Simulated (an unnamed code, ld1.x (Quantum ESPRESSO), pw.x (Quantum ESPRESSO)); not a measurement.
iridium: does the TM potential hold in the solid?

```json
{
 "Element": "iridium",
 "Generator": "ld1.x (Quantum ESPRESSO) 7.5",
 "Type": "norm-conserving Troullier–Martins (Kleinman–Bylander form)",
 "Functional": "PBEsol",
 "Relativity": "scalar-relativistic",
 "Frozen core": "[Xe] 4f14",
 "Valence charge": "9",
 "Reference configuration": "5d7 6s2 6p0",
 "Partial waves": "6p (bound, empty): rc 3.20 bohr; 5d (bound): rc 2.40 bohr; 6s (bound): rc 2.60 bohr",
 "Local potential": "the s channel",
 "Core correction": "a·sin(br)/r model core, default radius (core density twice the valence density)"
}
```

Atomic tests: cutoffs needed: 35 Ry and 40 Ry (the cutoffs (Ry, on a coarse ladder) from which the occupation-weighted sum of valence levels, in a spherical-Bessel basis at the reference potential, stays within 10 and 1 mRy of its value at 400 Ry); ghost test: no extra level below or beside the all-electron valence levels (p, d, s, f tested) (spherical-Bessel basis up to 400 Ry, 20 bohr box); largest excitation error: -170 meV (all-electron minus pseudo) for 5d6 6s0 6p0, out of 7 test configurations.

Crystal test: bcc Ir in pw.x 7.5, no spin, 15³ k-points, Fermi–Dirac smearing 0.01 Ry, cutoffs 50/200 Ry. The reference is all-electron LAPW (unnamed code) with the same functional, mesh and smearing; V0 and B0 come from Birch–Murnaghan fits to the pressures at five volumes. Errors are pseudo minus all-electron; Δ is the rms difference of the E(V) curves that follow from these fits, minima aligned, over ±6 % about the mean V0. Mesh and smearing are coarse, so the numbers serve the comparison and aren't converged zero-temperature values; the lattice is a test structure that the element need not adopt.

All-electron: a0 = 3.079 Å (V0 = 14.59 Å³/atom), B0 = 339.1 GPa.

Q: How far does the potential miss the all-electron equation of state?

A: mean pressure error (GPa): +11.67; a0 (Å): 3.111; a0 error (%): +1.06; B0 error (%): -1.9; Δ (meV/atom): 34.8. The largest radius (3.20 bohr) exceeds half the bond length (2.52 bohr), so the spheres overlap, which is one possible source of error among others. This is a poor potential for the solid.

```tsv
V (Å³/atom)	P all-electron (GPa)	P pseudo (GPa)
13.847	20.24	34.69
14.212	9.56	22.43
14.576	0.36	11.86
14.940	-7.55	2.72
15.305	-14.36	-5.11
```

Q: At the middle volume, how do free energy and pressure move when the wave cutoff is lowered (ecutrho kept at four times it)?

A:

| cutoff (Ry) | shift of F (meV/atom) | shift of P (GPa) |
| --- | --- | --- |
| 22 | +4616.9 | -216.75 |
| 30 | +294.7 | -25.44 |
| 40 | +1.9 | -0.14 |

The run at the middle volume (120 k-points, 6 iterations) took about 6.4 s on one core of a shared host (Neoverse-V2, 96 threads, 742 GiB, load 32).
